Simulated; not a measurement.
**Two states of VO**

```
V O
1.0
     4.42555    2.21278    2.21278
     2.21278    4.42555    2.21278
     2.21278    2.21278    4.42555
V O
2 2
Cartesian
  0.0000 0.0000 0.0000
  4.4256 4.4256 4.4256
  2.2128 2.2128 2.2128
  6.6383 6.6383 6.6383
```

The numbers come from plane-wave PAW DFT: r2SCAN, 500 eV, 7×7×7 Γ-centred k points, gaussian occupations (width 0.0831 eV). Nothing was relaxed.

State A: V1 up, V2 up (collinear spin). State B: V1 up, V2 down (collinear spin).

Task: Compare the two self-consistent states.

Result: State B is lower by 138.9 meV an atom at zero smearing.

```csv
state,free energy (meV/atom),largest moment in a small sphere (μB),net moment (μB/cell),gap on mesh (eV),pressure (GPa),largest force (eV/Å)
A,138.4,2.31,5.93,metal,-6.7,0.00
B,0.0,2.25,0.00,1.38,-12.6,0.00
```

Origin: a known structure type with other elements, at an estimated volume, so it need not be a known compound. Caveats: atoms or cell far from equilibrium; semilocal functionals often miss the gap of such magnets; the k mesh is coarse if the cell is a metal.

Timing: of two timed runs behind this (inputs of 4 atoms), the shorter took 24 s of wall time and the longer 30 s, on one thread (processor not recorded). The program was a development build.
